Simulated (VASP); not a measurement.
# AlN: relaxation of the cell

AlN, P6_3mc (no. 186), 4 atoms in the cell. PBE; PAW potentials Al_GW, N_GW (PBE set).

What the run is for: choice of potentials; Relaxation passes: 2.

## Input

INCAR.step1:
```
SYSTEM = AlN
GGA = PE ; ISMEAR = 0
SIGMA = 0.03 ; LWAVE = .False.
LCHARG = .False. ; NSW = 60
PREC = Accurate ; LASPH = .True.
LREAL = .False. ; ALGO = Normal
EDIFF = 1E-7 ; NELM = 120
GGA_COMPAT = .False. ; IBRION = 2
ISIF = 3 ; EDIFFG = -0.005
NELMIN = 4 ; ENCUT = 630
EFERMI = MIDGAP
```

INCAR.step3, as INCAR.step1 but for:
```
- NSW = 60
- IBRION = 2
- ISIF = 3
- EDIFFG = -0.005
- NELMIN = 4
+ ISIF = 2
```

KPOINTS:
```
k-points
0
Gamma
  8 8 5
```

POSCAR.step1:
```
AlN
1.0
    3.1130000000      0.0000000000      0.0000000000
   -1.5565000000      2.6959370820      0.0000000000
    0.0000000000      0.0000000000      4.9810000000
Al N
2 2
Direct
    0.6666666667      0.3333333333      0.5000000000
    0.3333333333      0.6666666667      0.0000000000
    0.6666666667      0.3333333333      0.8800000000
    0.3333333333      0.6666666667      0.3800000000
```

Commands (each step's output is kept before the next begins):
```
cat potpaw_PBE.64/Al_GW/POTCAR potpaw_PBE.64/N_GW/POTCAR > POTCAR
cp INCAR.step1 INCAR
cp POSCAR.step1 POSCAR
mpirun -np 1 vasp_std > vasp.out
cp CONTCAR POSCAR
mpirun -np 1 vasp_std > vasp.out
cp CONTCAR POSCAR
cp INCAR.step3 INCAR
mpirun -np 1 vasp_std > vasp.out
```

## Result

- Volume (A^3): 42.457
- Pressure left (GPa): 0.04
- Ionic steps: 9
- SCF steps in all: 81

Ionic steps (each pass sets up its plane waves anew for its first cell):

| Pass | Step | Energy (eV) | Largest force (eV/A) | Volume (A^3/atom) | Pressure (GPa) | SCF steps |
|---|---|---|---|---|---|---|
| 1 | 1 | -29.83853 | 0.1287 | 10.4507 | 3.18 | 14 |
| 1 | 2 | -29.84024 | 0.0905 | 10.7679 | -2.65 | 8 |
| 1 | 3 | -29.84621 | 0.0041 | 10.6168 | 0.00 | 8 |
| 1 | 4 | -29.84621 | 0.0064 | 10.6135 | 0.06 | 4 |
| 1 | 5 | -29.84622 | 0.0069 | 10.6142 | 0.05 | 4 |
| 1 | 6 | -29.84622 | 0.0072 | 10.6147 | 0.04 | 4 |
| 1 | 7 | -29.84623 | 0.0036 | 10.6185 | -0.04 | 6 |
| 2 | 8 | -29.84646 | 0.0037 | 10.6185 | -0.04 | 14 |
| 2 | 9 | -29.84646 | 0.0025 | 10.6143 | 0.03 | 5 |

The volume after each pass is 10.6185, 10.6143 A^3/atom.

VASP 6.6.1 took 95 s on 1 core (Intel Xeon 6975P-C (Granite Rapids)), a shared host.
